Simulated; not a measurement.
Input

```yaml
crystal:
  lattice:
    - [-4.8258503708, 4.8145658275, 2.6172464093]
    - [4.8145658275, -4.8258503708, 2.6172464093]
    - [4.8509834061, 4.8509834061, -2.6379140711]
  atoms:
    - { symbol: Cs, position: [0.9998179965, 0.0001820035, 0.0] }
    - { symbol: Cs, position: [0.7501820035, 0.2498179965, 0.5] }
hamiltonian:
  xc: pbe
  pseudopotentials:
    kind: paw
    paw:
      Cs: "pseudopotentials/Cs.paw"
basis:
  ecutwfc: 420
  fft_grid_basis: typed
kpoints:
  mp_grid: { grid: [11, 11, 8], shift: [0, 0, 0] }
magnetization:
  spin_polarized: false
scf:
  occupations: { method: fermi_dirac, width: 0.1 }
```

Terminal output

```
Engine: dft, x86_64-unknown-linux-gnu
Pseudopotentials: kind: paw
Pseudopotential: Cs, paw, valence charge 9, recommended cutoff 420 eV (normal) 
Functional definition: PBE
  parameter kappa = 0.804
  parameter beta = 0.06672455060314922
  exchange = pbe_x(kappa = kappa, mu = beta*pi^2/3)
  correlation = pbe_c(beta = beta)
Crystal: 2 atoms, lattice volume = 244.507 Å³
Basis set: ecut = 420 eV, 4805 PW (Γ)
Bands: 13, of which v1, the nominal top of the filled ones, is band 9 counted from 1 (8 counted from 0)
Symmetry: 4 space group operations
Space group: C2/c (ITA 15), of the structure as read, at distance tolerance 6.3e-5 Å
k-points: 270 of 968
Non-local potential: Cs, projectors of the file, l = 0: 3, l = 1: 2, l = 2: 2, l = 3: 2
PAW form: soft (Blöchl's): semilocal exchange-correlation on the pseudo side does not see the compensation charge
PAW one-centre angular grid: Cs, 194 points (default); XC on 64 Gauss nodes
Initial density: superposition of atomic densities (neutral atoms: chi_scale 0, normalization atom), corrected by the library's trained network
Initial wavefunctions: pseudopotential atomic-orbital guess
Functional: x = pbe(κ = 0.804, μ = 0.2195149727645171), c = pbe(β = 0.06672455060314922)
SCF iter   1: F=—  HF=-11341.453751 eV  |F-HF|=—  |Δ(HF+E_count)|=         —  Δρ=4.40e-4  dr2=6.63e-4  ethr=1.77e-3  ⟨swp⟩=6.3  Hψ=23288  notcnv=0
SCF iter   2: F=—  HF=-11341.454490 eV  |F-HF|=—  |Δ(HF+E_count)|=   7.39e-4  Δρ=2.56e-4  dr2=3.29e-4  ethr=3.68e-6  ⟨swp⟩=2.6  Hψ=8533  notcnv=0
SCF iter   3: F=—  HF=-11341.454793 eV  |F-HF|=—  |Δ(HF+E_count)|=   3.03e-4  Δρ=8.43e-5  dr2=6.62e-5  ethr=1.83e-6  ⟨swp⟩=2.9  Hψ=6595  notcnv=0
SCF iter   4: F=—  HF=-11341.454857 eV  |F-HF|=—  |Δ(HF+E_count)|=   6.34e-5  Δρ=3.37e-5  dr2=7.99e-6  ethr=3.68e-7  ⟨swp⟩=2.0  Hψ=4077  notcnv=0
SCF iter   5: F=—  HF=-11341.454863 eV  |F-HF|=—  |Δ(HF+E_count)|=   6.57e-6  Δρ=1.09e-5  dr2=3.97e-7  ethr=4.44e-8  ⟨swp⟩=2.9  Hψ=6586  notcnv=0
SCF iter   6: F=-11341.454864 eV  HF=-11341.454864 eV  |F-HF|=2.01e-8  |Δ(HF+E_count)|=   6.14e-7  Δρ=2.63e-6  dr2=2.11e-8  ethr=5.56e-10  ⟨swp⟩=2.7  Hψ=7588  notcnv=0
SCF 1 converged in 6 iterations: F = -11341.454864 eV  dr2 = 2.11e-8
SCF converged after 6 iterations
Free energy (F): -11341.454864 eV
Harris-Foulkes:  -11341.454864 eV  (|F-HF|=2.01e-8)
Internal energy: -11341.376220 eV  (E = F + TS)
E sigma→0 (E₀):  -11341.415542 eV
Entropy (-TS):   -0.078644 eV (-39.322 meV/atom)
Fermi energy:    1.988866 eV
--- Per-component energies (eV) ---
  E_band       = -190.493518
  E_kinetic    = 281.321501
  E_local      = -822.886600  (includes V_loc(G=0)·N_el)
  E_nonlocal   = 60.440550
  E_hartree    = 290.571079
  E_xc         = -345.593469
  E_vxc        = -248.870820  (∫ρ·V_xc dr)
  E_paw        = -10133.518070  (= ΣΔE_a)
  E_vpaw       = -41.642608  (= ΣTr[D̂ρ^β])
  E_aug_tail   = -0.000003  (compensation charges beyond the density's cutoff)
  E_ewald      = -671.711208
  E_smearing   = -0.078644  (= −TS)
  E_closure    = 0.000000  (closes the sum)
  Σ components = -11341.454864   (vs F -11341.454864, Δ=0.00e0)
```

Run time: the run behind this (2 atoms in its input) took 57 s of wall time on one thread (processor not recorded). The program was a development build.
